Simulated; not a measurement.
All numbers below come from an electronic-structure code, DFT PBE, scalar-relativistic, plane waves, PAW. All cells share a 420 eV cutoff and Γ-centred k meshes spaced at most about 0.3 Å⁻¹ (about 0.25 or finer for metals, 2π included). No spin polarisation.

Temperature and zero-point effects are left out.

Compare these two cells of MgZn2TeS2, each relaxed at this level.

A. Space group Pmmm (No. 47), orthorhombic, a = 4.854 Å, b = 5.327 Å, c = 5.540 Å. Mg has 2 S at 2.43 Å and 2 Te at 2.77 Å; Zn has 2 Zn at 2.71–2.83 Å, 2 S at 2.81 Å and 2 S at 2.99 Å; around Te lie 2 S at 2.66 Å and 2 Mg at 2.77 Å; S on its first site is surrounded by 2 Mg at 2.43 Å and 4 Zn at 2.99 Å; around S on its second site lie 2 Te at 2.66 Å and 4 Zn at 2.81 Å.

B. Space group P-4m2 (No. 115), tetragonal, a = 3.779 Å, c = 10.987 Å. Mg is surrounded by 4 Te at 2.67 Å; Zn has 1 S at 2.34 Å and 4 S at 2.70 Å; Te has 4 Mg at 2.67 Å; S is surrounded by 1 Zn at 2.34 Å and 4 Zn at 2.70 Å.

**Question.** Which would you expect to be lower, and how large is the difference?

**Answer.** B is lower, by 288 meV/atom. A has space group Pmmm (No. 47), 23.9 Å³/atom and no gap on its mesh; B has space group P-4m2 (No. 115), 26.2 Å³/atom and a gap of 0.08 eV. Counting S or Te atoms around Mg and Zn (for each partner element, those within 1.25 times its shortest distance or 1.15 times the sum of covalent radii, where it is the nearest in units of that sum or under 1.3; a plus sign parts groups by distance over the sum of covalent radii; the shortest distance is added where it exceeds 1.18 times the sum of covalent radii), A has Mg 4, Zn 4 from 2.8 Å and B has Mg 4, Zn 1+4. Both come from invented guesses. The lowest form computed isn't among them: it has space group P-3m1 (No. 164), 19.5 Å³/atom and lies 294 meV/atom below the best shown.

No dispersion correction is applied, so the spacing and binding between layers, chains or molecules are poorly described (P-4m2), and this can change margins and order among such cells. Spin–orbit coupling, which can matter for Te, is left out. Cells relaxed within their symmetry can be saddle points. Some candidate types were left out of the draw beforehand, so a known form may be missing.
